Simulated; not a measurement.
# Two states of SrMnO$_{2}$

```xyz
4
Lattice="3.9255 -0.0527 0.0470 -0.0527 3.6254 -0.0410 0.0470 -0.0410 3.8301" Properties=species:S:1:pos:R:3 pbc="T T T"
Sr    0.1791    3.5092    3.6461
Mn    1.8592    1.8729    1.7225
O     3.6719    1.5144    1.9864
O     2.0013    1.6361    3.7506
```

Level: PBE; 420 eV; 5×5×5 (shifted by 0.5, 0, 0 steps) mesh; fermi-dirac occupations (width 0.1 eV); the program, fixed geometry.

State A: no moments (no spin polarisation). State B: Mn2 up (collinear spin).

Q: Compare the two self-consistent states.

A: State B is lower by 305.4 meV an atom at zero smearing; in free energy at this smearing B lies -287.0 meV an atom from A.

```json
{"state": "A", "free energy (meV/atom)": "287.0", "largest moment in a small sphere (μB)": "0.00", "net moment (μB/cell)": "0.00", "gap on mesh (eV)": "metal", "pressure (GPa)": "-2.4", "largest force (eV/Å)": "3.17"}
{"state": "B", "free energy (meV/atom)": "0.0", "largest moment in a small sphere (μB)": "2.68", "net moment (μB/cell)": "3.38", "gap on mesh (eV)": "metal", "pressure (GPa)": "5.0", "largest force (eV/Å)": "2.62"}
```

Origin: a cell with a point defect, so it need not be a known compound. Caveats: semilocal functionals often miss the gap of such magnets; the k mesh is coarse if the cell is a metal; atoms or cell far from equilibrium; odd electron count without spin polarisation, so a magnetic state may lie lower.

Time and hardware: of two timed runs behind this (inputs of 4 atoms), the shorter needed 29 s of wall time and the longer 39 s, on one thread (processor not recorded). The program was a development build.
